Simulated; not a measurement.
GdSe2 in the fluorite structure

Level of theory: DFT, PBE+U (U_eff = 6 eV on Gd 4f), scalar-relativistic, collinear spin; plane waves to 420 eV with PAW datasets, Γ-centred 8×8×8 mesh, 0.05 eV Gaussian smearing. The datasets are the program's generated set soft_2.

```yaml
crystal:
  lattice:
    - [0.00000, 3.46255, 3.46255]
    - [3.46255, 0.00000, 3.46255]
    - [3.46255, 3.46255, 0.00000]
  atoms:
    - { symbol: Gd, position: [0.00000, 0.00000, 0.00000] }
    - { symbol: Se, position: [0.25000, 0.25000, 0.25000] }
    - { symbol: Se, position: [0.75000, 0.75000, 0.75000] }
```

The structure was built from a prototype; whether the compound forms in it isn't claimed.

Magnetic state: ferromagnetic, site spin moments Gd 7.03; Se -0.06 μB.

The cell above was scaled in volume, its shape and atoms being fixed by the lattice's symmetry. Energies are counted from the cell above.

Cell and atoms are those of this level's equilibrium.

```
V (Å³/atom)  ΔE (meV/atom)  P from the stress (GPa)
     26.154          16.83                     3.71
     26.569           8.67                     2.59
     27.122           2.10                     1.23
     27.676           0.00                     0.00
     28.229           1.95                    -1.11
     28.783           7.55                    -2.12
     29.613          22.03                    -3.44
     30.443          42.89                    -4.58
```

Do the energies and the pressures agree? Compare −ΔE/ΔV between neighbouring points (1 meV/Å³ = 0.1602 GPa) with the mean of their pressures.

```json
{"interval (Å³/atom)": "26.15 to 26.57", "−ΔE/ΔV (GPa)": "3.1", "mean P (GPa)": "3.2"}
{"interval (Å³/atom)": "26.57 to 27.12", "−ΔE/ΔV (GPa)": "1.9", "mean P (GPa)": "1.9"}
{"interval (Å³/atom)": "27.12 to 27.68", "−ΔE/ΔV (GPa)": "0.6", "mean P (GPa)": "0.6"}
{"interval (Å³/atom)": "27.68 to 28.23", "−ΔE/ΔV (GPa)": "-0.6", "mean P (GPa)": "-0.6"}
{"interval (Å³/atom)": "28.23 to 28.78", "−ΔE/ΔV (GPa)": "-1.6", "mean P (GPa)": "-1.6"}
{"interval (Å³/atom)": "28.78 to 29.61", "−ΔE/ΔV (GPa)": "-2.8", "mean P (GPa)": "-2.8"}
{"interval (Å³/atom)": "29.61 to 30.44", "−ΔE/ΔV (GPa)": "-4.0", "mean P (GPa)": "-4.0"}
```
They differ by 0.02 GPa at most.

What do the two routes give for V0, B0 and B0′?

A third-order Birch–Murnaghan fit of the energies: V0 = 27.68 Å³/atom, B0 = 58 GPa, B0′ = 4.1. A polynomial of P in ln V, with B = −dP/d ln V at P = 0: V0 = 27.68 Å³/atom, B0 = 58 GPa, B0′ = 4.1.

B0·V0 = 58.4 GPa × 27.68 Å³ = 10.10 eV/atom sets the scale: near the minimum ΔE ≈ ½ B0 V0 x², with x = V/V0 − 1, and a pressure of 0.6 GPa squeezes the volume by about 1 %. At the ends of the curve: x = −5.5 % predicts 15.3 meV/atom and the run gives 16.8; x = +10.0 % predicts 50.5 meV/atom and the run gives 42.9. The curve is steeper than the parabola on the compressed side and flatter on the expanded side: the bulk modulus rises with pressure.

For elements this heavy, spin–orbit coupling would shift levels and gaps; it isn't included here. The run wasn't fully tested for a lower electronic state. Site moments are of spin, integrated over atomic spheres. A displaced or strained copy of the relaxed cell lay 1.4 meV/atom lower, so the structure isn't a true minimum at this level, unless the mesh, which matters in a metal, makes it so. The moments were started parallel, and the real magnetic order may be another.

Timing: 9 of the runs behind this (inputs of 3 atoms) took 11 s to 2.7 min of wall time each (median 13 s), on 2 threads of Arm Neoverse V2. Launch command: `dft run input.yaml --threads 2 --pin off --max-ram 2662MiB --backend cpu --events-out ev --progress --plain --runs-dir out`. The hosts were shared, and the program was a development build.
